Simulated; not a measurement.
BaO built on the rocksalt prototype, relaxed with r2SCAN in a PAW code. Space group Fm-3m (No. 225), cubic; conventional cell a = 5.544 Å, 21.30 Å³ an atom. Ba has 6 O at 2.77 Å; O has 6 Ba at 2.77 Å.

The axes x, y and z are those of this cell:
```yaml
crystal:
  lattice:
    - [0.00000, 2.77194, 2.77194]
    - [2.77194, 0.00000, 2.77194]
    - [2.77194, 2.77194, 0.00000]
  atoms:
    - { symbol: Ba, position: [0.00000, 0.00000, 0.00000] }
    - { symbol: O, position: [0.50000, 0.50000, 0.50000] }
```

Unstrained: PBE gives a direct gap of 2.050 eV at X. r2SCAN gives a direct gap of 2.376 eV at X. The HSE06 gap is direct at X: 3.322 eV. Meshes: PBE 8×8×8, r2SCAN 8×8×8, HSE06 6×6×6. Strains are changes of length per length, and xy shears are angles. After each strain the atoms were relaxed again with r2SCAN within the symmetry that the strain leaves, so tilts or polar shifts that break it weren't tested; points keep the names that they have in the unstrained zone. No spin polarisation and no zero-point or thermal motion.

**Question.** One strain changed the r2SCAN stress by xx -0.74, yy -0.74, zz -0.74, xy -0.24, xz -0.24, yz -0.24 GPa (compression positive) and the gap by +0.032 eV (PBE), +0.033 eV (r2SCAN), +0.032 eV (HSE06). Which kind of strain was it, and roughly how large?

**Answer.** Uniaxial +1.0 % along [111], other directions held. The pattern of the stress gives the kind; the size needs the stiffness, so it is an estimate.

**Question.** One strain changed the r2SCAN stress by xx +7.64, yy +7.64, zz +0.02 GPa (compression positive) and the gap by -0.390 eV (PBE), -0.401 eV (r2SCAN), -0.388 eV (HSE06). Which kind of strain was it, and roughly how large?

**Answer.** Epitaxial -4.0 % in the xy plane, free normal strain +3.25 %. The pattern of the stress gives the kind; the size needs the stiffness, so it is an estimate.

**Question.** Apply isotropic +4.0 % on every length. How far does the gap move, against the unstrained cell?

**Answer.** PBE: the gap goes from 2.050 to 2.359 eV (+0.309 eV). r2SCAN: the gap goes from 2.376 to 2.688 eV (+0.312 eV). HSE06: the gap goes from 3.322 to 3.627 eV (+0.305 eV). The r2SCAN energy rises by 63.1 meV an atom.

**Question.** One strain changed the r2SCAN stress by xx -0.01, yy -0.01, zz -0.12, xy +1.74 GPa (compression positive) and the gap by -0.005 eV (PBE), -0.005 eV (r2SCAN), -0.006 eV (HSE06). Which kind of strain was it, and roughly how large?

**Answer.** Xy shear, engineering strain (angle) -5.0 %. The pattern of the stress gives the kind; the size needs the stiffness, so it is an estimate.

**Question.** One strain changed the r2SCAN stress by xx -2.40, yy -2.40, zz -2.40, xy +1.20, xz +1.20, yz +1.20 GPa (compression positive) and the gap by +0.100 eV (PBE), +0.103 eV (r2SCAN), +0.100 eV (HSE06). Which kind of strain was it, and roughly how large?

**Answer.** Epitaxial +3.0 % in the plane normal to [111], free normal strain -2.67 %. The pattern of the stress gives the kind; the size needs the stiffness, so it is an estimate.

The runs are scalar-relativistic, without spin-orbit coupling.

The meshes of the hybrids are coarse, so their gaps aren't converged to the digits shown.

Wall time of the runs with 2 atoms in the input: PBE single point (6 runs), 4.1 to 6.4 s each; r2SCAN single point (6 runs), 7.8 to 12 s each; HSE06 single point (6 runs), 3.5 to 4.5 min each. They ran on 2 threads (processor not recorded). Each time covers all that its run computed. The program was a development build.
